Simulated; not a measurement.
# How far is this SnC₂ from the hull?

Theory: DFT PBE, scalar-relativistic, plane waves, PAW. All cells share a 420 eV cutoff and Γ-centred k meshes spaced about 0.3 Å⁻¹ or finer (0.25 for metals, 2π included). No spin polarisation.

Energies over the elements count from the elements' standard structures at the same level, with no fitted energy shifts. The references include grey tin.

All energies are static (0 K, no zero-point motion). No dispersion correction is applied, so the spacing and binding between layers, chains or molecules are poorly described. The reference form of C is held partly by dispersion forces, which this level lacks.

The competitors are the elements and 1 reference phase of this chemical system (from databases or known types: SnC2), relaxed at the same level; other known phases may be missing.

The candidate was reached from: a relaxed cell, shaken at random and relaxed again.

```
Sn C
1.0
     4.25733    0.00000    0.00000
     0.00001    7.39102    0.00000
    -0.17584   -0.10467   11.72756
Sn C
6 12
Direct
  0.72781 0.00238 0.53749
  0.72478 0.50127 0.46258
  0.22085 0.78833 0.36829
  0.22090 0.21155 0.36829
  0.23172 0.71532 0.63177
  0.23166 0.29210 0.63177
  0.34515 0.99909 0.99995
  0.84516 0.49909 0.00001
  0.17856 0.83243 0.99997
  0.67858 0.33242 0.99999
  0.84513 0.83242 0.99998
  0.34516 0.33243 0.99999
  0.67858 0.66575 0.99999
  0.17856 0.16575 0.99997
  0.67855 0.99909 0.99996
  0.17857 0.49909 0.00002
  0.34516 0.66575 0.00000
  0.84513 0.16575 0.99997
```

**Question.** Is it stable, and against what?

**Answer.** Not stable. Its formation energy is 0.075 eV/atom. The lowest competing mixture at this composition is this:

| phase | space group | source | share of atoms | ΔE_f (eV/atom) |
| --- | --- | --- | --- | --- |
| Sn | - | element | 0.3333 | 0.000 |
| C | - | element | 0.6667 | -0.0002 |

The lowest database cell of C (-0.0002) lies slightly below the reference, hence the non-zero entry.

The mixture lies at 0.000 eV/atom, and the candidate lies 75 meV/atom above it (76 meV/atom from unrounded values). The candidate matches no cell in the subsets of the Crystallography Open Database and the Materials Project at hand. It is metastable at best. Phonons aren't part of this comparison. It holds C–C nets (shortest 1.42 Å).
